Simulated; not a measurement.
BaFBr as a Janus 1T monolayer, relaxed with r2SCAN. In-plane lattice: a = 4.418 Å, b = 4.418 Å, γ = 120.0°; thickness between the outer nuclei 2.68 Å. Ba is surrounded by 3 F at 2.68 Å and 3 Br at 3.16 Å; F is surrounded by 3 Ba at 2.68 Å; Br is surrounded by 3 Ba at 3.16 Å.

```
CELL_PARAMETERS angstrom
4.41845 0.00000 0.00000
-2.20922 3.82649 0.00000
0.00000 0.00000 30.72168
ATOMIC_POSITIONS crystal
Ba 0.00000 0.00000 0.30422
F 0.33333 0.66667 0.33095
Br 0.66667 0.33333 0.24368
```
Two periodic directions, a and b.

The questions ask for values computed with an electronic-structure code on this geometry. The calculation is non-magnetic, and the structure need not be a phase that has been made.

Given (6×6×1 mesh): PBE gives a direct gap of 4.04 eV at Γ.

Problem. What does PBE+SOC give for the gap (6×6×1 mesh)?

Solution. PBE+SOC gives a direct gap of 3.88 eV at Γ. The gap differs by -0.16 eV from PBE's.

Problem. How does the gap change from PBE to r2SCAN (6×6×1)?

Solution. r2SCAN gives a direct gap of 4.67 eV at Γ. The gap differs by +0.63 eV from PBE's.

Problem. Order these levels by the gap that they give, smallest first.
A. r2SCAN
B. r2SCAN0
C. PBE0
D. HSE06
E. PBE
F. LC-ωPBE
G. LDA

Solution. E (4.04 eV), G (4.11 eV), A (4.67 eV), D (5.00 eV), C (5.65 eV), B (6.02 eV), F (8.78 eV).

Problem. Roughly how does the cost of the PBE0 run (6×6×1) compare with r2SCAN's (6×6×1)?

Solution. About 19 times as much (4 core-minutes against 12 core-seconds, on 4 threads of AMD EPYC 9R45 96-Core Processor (Zen 5), with other jobs on the host).

Only the levels marked +SOC include spin-orbit coupling.

The meshes of the hybrids are coarse, so their gaps aren't converged to the digits shown.
